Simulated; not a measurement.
How far is this Ru₃Au₂ from the hull?

Method: DFT PBE, scalar-relativistic, plane waves, PAW. Settings: cutoff 420 eV, Γ-centred meshes spaced at most about 0.3 Å⁻¹, and about 0.25 Å⁻¹ or finer for metals (2π included), Gaussian smearing. No spin polarisation.

Formation energies are uncorrected and refer to the elements' standard structures at the same level.

These are static total energies at zero pressure. Spin–orbit coupling, which can matter for Au, is left out.

The only competitors are the elements: no database compound of this system was among the rivals.

The candidate was reached from: ordered superstructure of bcc with vacancies.

```
CELL_PARAMETERS angstrom
2.80329 0.00000 0.00000
0.00000 2.80329 0.00000
0.00000 0.00000 10.31716
ATOMIC_POSITIONS crystal
Ru 0.00000 0.00000 0.07079
Ru 0.00000 0.00000 0.29138
Ru 0.50000 0.50000 0.44698
Au 0.00000 0.00000 0.65270
Au 0.50000 0.50000 0.87148
```

Question: Where does it stand against these competitors?

Answer: Not stable. Its formation energy is 0.376 eV/atom. The lowest competing mixture at this composition is this:

```
phase  space group   source  share of atoms  ΔE_f (eV/atom)
   Ru            -  element          0.6000           0.000
   Au            -  element          0.4000         -0.0026
```

The lowest database cell of Au (-0.0026) lies slightly below the reference, hence the non-zero entry.

The mixture lies at -0.001 eV/atom, and the candidate lies 0.38 eV/atom above it. The candidate matches no cell in the subsets of the Crystallography Open Database and the Materials Project at hand. A phase this far over the hull is unlikely to be made. Shaken at random and relaxed again on a coarse mesh it fell by about 133 meV/atom, so it probably isn't a firm minimum.
